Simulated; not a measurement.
Method: DFT PBE, scalar-relativistic, plane waves, PAW. Settings: cutoff 420 eV, Γ-centred meshes spaced at most about 0.3 Å⁻¹, and about 0.25 Å⁻¹ or finer for metals (2π included), Gaussian smearing. No spin polarisation.

All energies are static (0 K, no zero-point motion).

**Question.** Which of these relaxed structures of GaSe3 is the lowest in energy?
A.

```
Ga Se
1.0
     5.04198    0.00000    0.00000
     0.00000    5.04198    0.00000
     0.00000    0.00000    5.04198
Ga Se
1 3
Direct
  0.00000 0.00000 0.00000
  0.50000 0.00000 0.00000
  0.00000 0.50000 0.00000
  0.00000 0.00000 0.50000
```

B.

```
Ga Se
1.0
     0.00000    3.44254    3.44254
     3.44254    0.00000    3.44254
     3.44254    3.44254    0.00000
Ga Se
1 3
Direct
  0.00000 0.00000 0.00000
  0.50000 0.50000 0.50000
  0.25000 0.25000 0.25000
  0.75000 0.75000 0.75000
```

**Answer.** B. The other, A, lies 129 meV/atom higher. Forms: B BiF3 (D0_3) type, Fm-3m; A ReO3 type, Pm-3m. Counting Se atoms around Ga (those within 1.25 times the shortest such distance or 1.15 times the sum of covalent radii; a plus sign parts nearer from farther groups; the shortest distance is added where it is long for a bond): B has Ga 8+6 from 3.0 Å; A has Ga 6. Both come from invented guesses. The lowest form computed isn't among them: it has space group I4/mcm (No. 140), 29.5 Å³/atom and lies 238 meV/atom below the best shown. Even the lowest of the cells shown lies +0.34 eV/atom against the elements.

In Fm-3m, Pm-3m an odd number of electrons in the primitive cell allows no gap without spin; a larger cell or a magnetic state could open one. Cells relaxed within their symmetry can be saddle points. Some structure types and database cells were kept out of the candidates from the start, so a known form may be missing.
